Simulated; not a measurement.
An input:

```yaml
crystal:
  lattice:
    - [3.0167289101, 0.0, 0.0]
    - [0.0, 3.0167289101, 0.0]
    - [0.0, 0.0, 3.0167289101]
  atoms:
    - { symbol: Zr, position: [0.0, 0.0, 0.0] }
hamiltonian:
  xc: r2scan
  pseudopotentials:
    kind: paw
    paw:
      Zr: "pseudopotentials/Zr.paw"
basis:
  ecutwfc: 500
  fft_grid_basis: typed
kpoints:
  mp_grid: { grid: [12, 12, 12], shift: [0, 0, 0] }
magnetization:
  spin_polarized: false
scf:
  occupations: { method: fermi_dirac, width: 0.1 }
  lower_state_search: "off"
output:
  stress: true
  write_density: true
  write_potential: true
  elf: true
  volumetric_format: npy
```

Output

```
Engine: dft, x86_64-unknown-linux-gnu
Pseudopotentials: kind: paw
Pseudopotential: Zr, paw, valence charge 12, recommended cutoff 500 eV (meta_gga) 
Functional definition: r2SCAN
  parameter k0 = 0.174
  parameter k1 = 0.065
  parameter a1 = 4.9479
  exchange = r2scan_x(k0 = k0, k1 = k1, a1 = a1)
  correlation = r2scan_c
Crystal: 1 atoms, lattice volume = 27.454 Å³
Basis set: ecut = 500 eV, 739 PW (Γ), exchange–correlation on 96×96×96 points (64 copies of the dense FFT grid, shifted against one another)
Bands: 10, of which v1, the nominal top of the filled ones, is band 6 counted from 1 (5 counted from 0)
Symmetry: 48 space group operations
Space group: Pm-3m (ITA 221), of the structure as read, at distance tolerance 3.0e-5 Å
k-points: 84 of 1728
Non-local potential: Zr, projectors of the file, l = 0: 3, l = 1: 2, l = 2: 2, l = 3: 2
PAW form: soft (Blöchl's): semilocal exchange-correlation on the pseudo side does not see the compensation charge
PAW frozen core: Zr, regenerated for the run's functional (the file was generated under x = pbe(κ = 0.804, μ = 0.2195149727645171), c = pbe(β = 0.06672455060314922))
PAW one-centre angular grid: Zr, 590 points (default); XC on 160 Gauss nodes
Initial density: superposition of atomic densities (neutral atoms: chi_scale 0, normalization atom), corrected by the library's trained network
Initial wavefunctions: pseudopotential atomic-orbital guess
Functional: x = r2scan, c = r2scan; τ floored in thin density (d = 2e-4 eV/Å³)
SCF iter   1: F=-4194.026767 eV  HF=-4194.004777 eV  |F-HF|=2.20e-2  |Δ(HF+E_count)|=         —  Δρ=5.26e-3  dr2=2.90e-3  dr2_τ=5.35e-3  ethr=1.77e-3  ⟨swp⟩=5.0  Hψ=4837  notcnv=0
SCF iter   2: F=-4194.028391 eV  HF=-4194.027477 eV  |F-HF|=9.15e-4  |Δ(HF+E_count)|=   2.27e-2  Δρ=3.31e-3  dr2=8.72e-4  dr2_τ=1.12e-4  ethr=2.42e-5  ⟨swp⟩=2.0  Hψ=2352  notcnv=0
SCF iter   3: F=-4194.028584 eV  HF=-4194.028617 eV  |F-HF|=3.36e-5  |Δ(HF+E_count)|=   1.14e-3  Δρ=4.94e-4  dr2=8.36e-5  dr2_τ=1.24e-5  ethr=7.26e-6  ⟨swp⟩=3.0  Hψ=1383  notcnv=0
SCF iter   4: F=-4194.028616 eV  HF=-4194.028613 eV  |F-HF|=3.85e-6  |Δ(HF+E_count)|=   4.81e-6  Δρ=1.25e-4  dr2=1.11e-6  dr2_τ=2.47e-7  ethr=6.97e-7  ⟨swp⟩=2.3  Hψ=1343  notcnv=0
iter 5 did not close the SCF: its close was put off for the readings that it lacked (scf_convergence_deferred on its scf_iter line)
SCF iter   5: F=-4194.028617 eV  HF=-4194.028616 eV  |F-HF|=2.54e-7  |Δ(HF+E_count)|=   3.86e-6  Δρ=2.38e-5  dr2=6.34e-8  dr2_τ=7.49e-9  ethr=9.22e-9  ⟨swp⟩=2.2  Hψ=1415  notcnv=0
SCF iter   6: F=-4194.028617 eV  HF=-4194.028617 eV  |F-HF|=5.54e-9  |Δ(HF+E_count)|=   2.96e-7  Δρ=4.73e-6  dr2=3.14e-9  dr2_τ=2.35e-10  ethr=5.28e-10  ⟨swp⟩=6.0  Hψ=4834  notcnv=0
SCF 1 converged in 6 iterations: F = -4194.028617 eV  dr2 = 3.14e-9
SCF converged after 6 iterations
Free energy (F): -4194.028617 eV
Harris-Foulkes:  -4194.028617 eV  (|F-HF|=5.54e-9)
Internal energy: -4193.960453 eV  (E = F + TS)
E sigma→0 (E₀):  -4193.994535 eV
Entropy (-TS):   -0.068163 eV (-68.163 meV/atom)
Fermi energy:    11.235590 eV
--- Per-component energies (eV) ---
  E_band       = -137.572870
  E_kinetic    = 330.151309
  E_local      = -738.750365  (includes V_loc(G=0)·N_el)
  E_nonlocal   = 81.465101
  E_hartree    = 233.622922
  E_xc         = -153.770553
  E_vxc        = -208.691987  (∫ρ·V_xc dr)
  E_paw        = -2971.405769  (= ΣΔE_a)
  E_vpaw       = -81.573216  (= ΣTr[D̂ρ^β])
  E_aug_tail   = 0.000010  (compensation charges beyond the density's cutoff)
  E_vtau       = 12.581465  (kinetic-family band-sum trace: ∫τ·v_τ [+ j·A + Jᵃ·Aᵃ] dr)
  E_ewald      = -975.108368
  E_core_change = -0.164742  (= ΣΔE_core)
  E_smearing   = -0.068163  (= −TS)
  E_closure    = -0.000000  (closes the sum)
  Σ components = -4194.028617   (vs F -4194.028617, Δ=0.00e0)
--- Stress (GPa, compression-positive) ---
       -5.843913      -0.000000       0.000000
       -0.000000      -5.843913       0.000000
        0.000000       0.000000      -5.843913
  P = ⅓ Tr σ = -5.8439 GPa (-58.439 kbar)
--- Band table (eV; the first three rows and the last of 84) ---
  k-point 0: bands = ["-39.2391", "-16.0980", "-16.0980", "-16.0980", "6.0574", "9.6673", "9.6673", "16.5602", "16.5602", "16.5602"]
  k-point 1: bands = ["-39.2322", "-16.1652", "-16.0925", "-16.0925", "6.2226", "9.7137", "9.8264", "16.3002", "16.3002", "16.5775"]
  k-point 2: bands = ["-39.2132", "-16.3456", "-16.0774", "-16.0774", "6.6810", "9.8442", "10.2712", "15.6836", "15.6836", "16.6250"]
  k-point 83: bands = ["-38.9354", "-16.7890", "-16.7890", "-16.7890", "10.0812", "10.0812", "10.0812", "18.0128", "18.2803", "18.2803"]
```

Launched by

```sh
dft run input.yaml --threads 1 --pin off --max-ram 3584MiB --backend cpu --events-out ev --progress --plain --runs-dir out
```

On 1 thread of Intel(R) Xeon(R) Platinum 8259CL CPU @ 2.50GHz (Skylake/Cascade Lake) (shared host) this took about 6.5 s of wall time and 6.5 s of CPU time.
